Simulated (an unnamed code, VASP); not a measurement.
## One calculation of MnSb, two programs

```
CELL_PARAMETERS angstrom
3.40421 0.00000 0.00000
0.00000 3.40421 0.00000
0.00000 0.00000 3.40421
ATOMIC_POSITIONS crystal
Mn 0.00000 0.00000 0.00000
Sb 0.50000 0.50000 0.50000
```

The cell was built by a generator and needn't be a form met in nature.

Alike in both runs: task single point; functional PBE; k mesh 5 × 5 × 5; occupations gaussian, width 0.0166 eV; no spin polarisation.

|  | VASP | unnamed code |
| --- | --- | --- |
| version | VASP 6.6.1 | unnamed code |
| potentials or method | VASP PAW PBE potentials, release 64 (Mn_pv, Sb) | PAW plane waves |
| plane-wave cutoff (eV) | 520 | 420 |
| valence electrons in the cell | 18 | 30 |

|  | VASP | unnamed code | unnamed code less VASP |
| --- | --- | --- | --- |
| gap on the k mesh at the Fermi level (eV) | none | none | - |
| pressure (GPa) | -17.1 | -17.0 | +0.10 |

A gap of «none» marks a metal or a gap that the smearing closes. With one functional, cell and mesh, what is left measures potentials, basis and numerics. The two sets of potentials don't hold the same shells in valence.

Caveats: the k mesh is coarse (spacing up to 0.37 Å⁻¹), so the values aren't converged; so large a pressure means that the cell lies far from this level's equilibrium, or that cutoff or potentials fall short (VASP). The runs have no spin-orbit coupling, so splittings on Sb are missing. Spin polarisation is off, so any magnetic state and its effect on volume and gap are missing.
